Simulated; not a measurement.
All numbers below come from DFT PBE, scalar-relativistic, plane waves, PAW. All cells share a 420 eV cutoff and Γ-centred k meshes spaced at most about 0.3 Å⁻¹ (about 0.25 or finer for metals, 2π included). No spin polarisation.

All energies are static (0 K, no zero-point motion).

**Question.** Order these relaxed structures of Sr3Ta2O by energy, lowest first, with the energy over the lowest of them.
A.

```xyz
6
Lattice="5.6217 0.0000 0.0000 -2.8108 4.8685 0.0000 0.0000 0.0000 5.8398" Properties=species:S:1:pos:R:3 pbc="T T T"
Sr    0.0000    0.0000    2.9199
Sr    0.0000    3.2457    0.0000
Sr    0.0000    3.2457    2.9199
Ta    2.8108    1.6228    1.7207
Ta    2.8108    1.6228    4.1191
O     0.0000    0.0000    0.0000
```

B.

```xyz
6
Lattice="7.2004 0.0000 0.0000 -3.6002 6.2357 0.0000 0.0000 0.0000 6.2038" Properties=species:S:1:pos:R:3 pbc="T T T"
Sr    3.6002    0.0000    0.0000
Sr   -1.8001    3.1178    0.0000
Sr    1.8001    3.1178    0.0000
Ta    0.0000    0.0000    5.0001
Ta    0.0000    0.0000    1.2037
O     0.0000    0.0000    3.1019
```

C.

```xyz
6
Lattice="4.1786 0.0000 0.0000 0.0000 4.1786 0.0000 0.0000 0.0000 9.5525" Properties=species:S:1:pos:R:3 pbc="T T T"
Sr    2.0893    0.0000    7.5221
Sr    0.0000    2.0893    7.5221
Sr    0.0000    0.0000    1.9738
Ta    2.0893    2.0893    4.2520
Ta    0.0000    0.0000    5.0128
O     2.0893    2.0893    2.3747
```

**Answer.** C (0 meV/atom), B (334 meV/atom), A (686 meV/atom). Forms: C P4mm; B P6/mmm; A P-6m2. Counting Sr or Ta atoms around O (for each partner element, those within 1.25 times its shortest distance or 1.15 times the sum of covalent radii, where it is the nearest in units of that sum or under 1.3; a plus sign parts groups by distance over the sum of covalent radii): C has O 1+4; B has O 2; A has O 5. All come from invented guesses. Even the lowest of the cells shown lies +0.17 eV/atom against the elements.

These runs have no spin–orbit coupling, which can matter for Ta. Cells relaxed within their symmetry can be saddle points. Some types were kept out of the candidates beforehand, so the set may lack a known form.
